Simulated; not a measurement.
The guess for BAs was made by a generator: GdRh type (Pm-3m) distorted into a subgroup (I-4, No. 82) (largest shift (Å) 0.33). Its size is a rough estimate.

```xyz
8
Lattice="-3.1278 3.1278 3.2205 3.1278 -3.1278 3.2205 3.1278 3.1278 -3.2205" Properties=species:S:1:pos:R:3 pbc="T T T"
B     1.5803    1.7802    0.0818
B     4.4753    1.5803   -0.0818
B     1.5475    1.3476    3.3023
B    -1.3476    1.5475    3.1386
As    0.0000    0.0000    5.1671
As    0.0000    3.1278    1.6102
As    0.0000    0.0000    1.2738
As    3.1278    0.0000    1.6102
```

All numbers below come from DFT PBE, scalar-relativistic, plane waves, PAW. Cutoff 420 eV, Gaussian smearing, Γ-centred meshes. Cell and atoms relax first on a coarse mesh and then on a finer one. In between, the cell is made exact in the group found at 0.06 Å. In metals the finer mesh still leaves noise of several meV/atom or more. The steps can't lower the symmetry of their start. No spin polarisation.

A guess keeps its type if space group and coordination stay and the shape of the cell changes little (axis ratios within about 15 %, angles within 6°); the volume may change.

**Question.** Does this structure survive the relaxation?

**Answer.** It doesn't keep its type. The symmetry goes from I-4 (No. 82) to I4/mmm (No. 139). The volume per atom shrinks by 10.2 %, from 15.8 to 14.2 Å³. The shortest distance goes from 2.55 Å (As–As) to 1.89 Å (B–B). Counting neighbours within 15 % of an atom's shortest distance, the start has As 8/9, B 10 and the end As 4, B 2. In detail, at the end around B lie 2 B at 1.89 Å and 4 As at 2.18–2.29 Å; As on a site of symmetry 4mm has 4 B at 2.18 Å; As on a site of symmetry -4m2 has 4 B at 2.29 Å.

```
B As
1.0
    -3.01436    3.01436    3.11522
     3.01436   -3.01436    3.11522
     3.01436    3.01436   -3.11522
B As
4 4
Direct
  0.50000 0.27792 0.77792
  0.27792 0.50000 0.77792
  0.50000 0.72208 0.22208
  0.72208 0.50000 0.22208
  0.77643 0.77643 0.00000
  0.75000 0.25000 0.50000
  0.22357 0.22357 0.00000
  0.25000 0.75000 0.50000
```

Formation energies are uncorrected and refer to the elements' standard structures at the same level.

**Question.** At what energy does it end?

**Answer.** +0.75 eV/atom. A positive value: parting into the elements would lower its energy.

The last run used a 10×10×10 mesh for its 8-atom cell and Gaussian smearing of 0.10 eV. The reference form of As is held partly by dispersion forces, which this level lacks. Symmetry constrained the relaxation, so the result can be a saddle point.

In counts of neighbours, a slash parts the counts of unlike sites.

Wall time of the runs with 8 atoms in the input, where recorded: PBE single point, 4.9 s; PBE cell relaxation (2 runs), 83 s to 3.2 min each. They ran on one thread of AMD EPYC 7R43 (Zen 3). Launch command: `dft run input.yaml --threads 1 --pin off --max-ram 2560MiB --backend cpu --events-out ev --progress --plain --runs-dir out`. Each time covers all that its run computed. The hosts were shared, and the program was a development build.
